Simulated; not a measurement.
Input of a run:

Contents of input.yaml:

```yaml
crystal:
  lattice:
    - [3.84237, 0.0, 0.0]
    - [-1.92118, 3.32759, 0.0]
    - [0.0, 0.0, 3.49178]
  atoms:
    - { symbol: Hg, position: [0.0, 0.0, 0.0] }
    - { symbol: S, position: [0.33333, 0.66667, 0.5] }
hamiltonian:
  xc: lda
  pseudopotentials: { kind: paw }
kpoints:
  mp_grid: { grid: [8, 8, 8] }
  band_path:
    path:
      - [[0.0, 0.0, 0.0], [0.5, 0.0, 0.0], [0.3333333333, 0.3333333333, 0.0], [0.0, 0.0, 0.0], [0.0, 0.0, 0.5], [0.5, 0.0, 0.5], [0.3333333333, 0.3333333333, 0.5], [0.0, 0.0, 0.5]]
      - [[0.5, 0.0, 0.5], [0.5, 0.0, 0.0]]
      - [[0.3333333333, 0.3333333333, 0.0], [0.3333333333, 0.3333333333, 0.5]]
    npoints: 14
scf:
  occupations: { method: fermi_dirac, width: 0.05 }
  n_extra_bands: 6
output:
  forces: true
  stress: true
  eigenvalues: true
  fatbands: false
  write_density: true
  write_potential: true
  elf: true
  volumetric_format: npy
```

Potentials or basis: built-in PAW.

Command:

```sh
$ dft run input.yaml --threads 2 --pin off --max-ram 5632MiB --backend cpu --events-out ev --progress --plain --runs-dir out
```

Estimate the band gap on the k mesh.

none (metal or under the smearing width).

Predict the pressure.

-6.3 GPa.

Levels at the corners of the path, in eV from the Fermi level:
```csv
point,band 11,band 12,band 13,band 14,band 15,band 16
Γ,-1.46,-1.15,-0.43,-0.43,6.81,6.81
M,-4.84,-1.84,0.18,1.62,5.39,7.96
K,-4.79,-3.47,0.37,3.79,5.70,6.66
Γ,-1.46,-1.15,-0.43,-0.43,6.81,6.81
A,-4.83,-0.09,-0.09,3.76,4.06,8.76
L,-3.32,-2.83,-1.17,0.10,5.37,5.73
H,-3.05,-2.64,-1.22,-0.54,2.45,7.26
A,-4.83,-0.09,-0.09,3.76,4.06,8.76
L,-3.32,-2.83,-1.17,0.10,5.37,5.73
M,-4.84,-1.84,0.18,1.62,5.39,7.96
K,-4.79,-3.47,0.37,3.79,5.70,6.66
H,-3.05,-2.64,-1.22,-0.54,2.45,7.26
```

Caveat: spin-orbit coupling is left out, which moves the levels of the heavy elements; the PAW data sets come from PBE, with cores solved anew for the run's functional, which leaves a small shift of forces and pressure.

Cost: the LDA band structure behind this (2 atoms in its input) took 3.3 s (wall time) on 2 threads of Arm Neoverse V2, with a peak memory of 0.33 GiB. The host was shared, and the program was a development build.
